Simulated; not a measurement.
**How far is PAW off for TlCl?**

```yaml
crystal:
  lattice:
    - [0.00000, 3.57568, 3.65643]
    - [3.57568, 0.00000, 3.65643]
    - [3.57568, 3.57568, 0.00000]
  atoms:
    - { symbol: Tl, position: [0.00000, 0.00000, 0.00000] }
    - { symbol: Cl, position: [0.25000, 0.25000, 0.25000] }
```

Atom numbers follow the list: Tl1, Cl2.

The conventional cell has a = 5.057 Å, b = 5.057 Å, c = 7.313 Å, α = 90.00°, β = 90.00°, γ = 90.00°. Tl (atom 1) is surrounded by 4 Cl at 3.12 Å. Around Cl (atom 2) lie 4 Tl at 3.12 Å.

The structure comes from a relaxation in the same program, started in the zincblende type. Whether it is a known phase or the ground state wasn't checked. The listed cell was then made from it by scaling, straining or moving an atom.

No spin–orbit coupling, which matters for the heavy atoms here.

Methods: DFT, PBE, PAW with the program's default frozen-core files, scalar-relativistic; DFT, PBE, all-electron PAW with datasets made for the crystal, scalar-relativistic; DFT, PBE, all-electron LAPW, scalar-relativistic.

For PAW: a Γ-centred 9×9×9 k mesh, Fermi–Dirac smearing of 0.05 eV, cutoff 420 eV, no spin polarisation. The crystal-made all-electron datasets (AE datasets) take a cutoff of 240 eV at this cell. LAPW targets a basis error of 0.25 meV/atom. The runs share mesh, smearing and spin set-up. Plane-wave (PAW) pressures include the program's estimate of the Pulay term.

Stress and pressure are positive in compression.

The change that made this cell: z strained by +1.5 % at fixed volume.

No spin–orbit coupling: at heavy atoms the gradients can be off by tens of per cent for that reason.

| quantity | PAW | AE datasets | LAPW |
| --- | --- | --- | --- |
| pressure (GPa) | 0.01 | 0.01 | 0.01 |
| band gap (eV) | 3.296 | 3.296 | 3.296 |
| field gradient Vzz at Tl1 (10²¹ V/m²) | -0.65 | -0.67 | – |
| field gradient Vzz at Cl2 (10²¹ V/m²) | 0.18 | 0.18 | – |

Time and hardware: 3 timed runs behind this (inputs of 2 atoms) needed 6.9 to 39 s of wall time each, on one thread (processor not recorded). The program was a development build.
